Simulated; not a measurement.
Level of theory: DFT PBE, scalar-relativistic, plane waves, PAW. All cells share a 420 eV cutoff and Γ-centred k meshes spaced about 0.3 Å⁻¹ or finer (0.25 for metals, 2π included). No spin polarisation.

Temperature and zero-point effects are left out.

Two relaxed structures of Mo3W:

A. Space group Fm-3m (No. 225), cubic, a = 6.334 Å. Mo on a site of symmetry -43m is surrounded by 4 Mo at 2.74 Å, 4 W at 2.74 Å and 6 Mo at 3.17 Å; Mo on a site of symmetry m-3m has 8 Mo at 2.74 Å and 6 W at 3.17 Å; W is surrounded by 8 Mo at 2.74 Å and 6 Mo at 3.17 Å.

B. Space group P4/mmm (No. 123), tetragonal, a = 3.166 Å, c = 6.332 Å. Mo on a site of symmetry 4mm has 4 Mo at 2.74 Å, 4 W at 2.74 Å and 6 Mo at 3.16–3.17 Å; Mo on a site of symmetry 4/mmm is surrounded by 8 Mo at 2.74 Å, 4 Mo at 3.17 Å and 2 W at 3.17 Å; W has 8 Mo at 2.74 Å, 4 W at 3.17 Å and 2 Mo at 3.17 Å.

Question: Which arrangement of the elements on these sites is preferred, and by what margin?

Answer: They are level within the accuracy (3 meV/atom apart, with B the lower in these runs). The two share one framework of sites and differ in which element sits where. A has the BiF3 (D0_3) type, space group Fm-3m (No. 225), 15.9 Å³/atom and no gap on its mesh; B has Mo and W ordered on bcc sites, space group P4/mmm (No. 123), 15.9 Å³/atom and no gap. Counting all near atoms (those within 1.25 times the shortest distance at each site; a plus sign parts nearer from farther groups), A and B both have Mo 8+6, W 8+6. Both come from trial cells of a structure search.

The k mesh leaves some 4 meV/atom of noise in the energy of each metallic cell. These runs have no spin–orbit coupling, which can matter for W. Trial moments fell under 0.15 μB along the way in Fm-3m and P4/mmm; another start might hold them. With atoms moved at random, B came back. A had no clear such test and can be a saddle point.

Wall times, where recorded: PBE single point (2 runs, 4 atoms), 8.4 to 15 s each on one thread; PBE cell relaxation (2 runs, 4 atoms), 23 to 51 s each on one thread; PBE phonon run, 4.8 min on 3 threads. They ran on Arm Neoverse V2. Launch command of the longest: `dft run input.yaml --threads 3 --pin off --max-ram 7680MiB --backend cpu --events-out ev --progress --plain --runs-dir out`. This isn't a like-for-like benchmark. The hosts were shared with other jobs. The program was a development build.
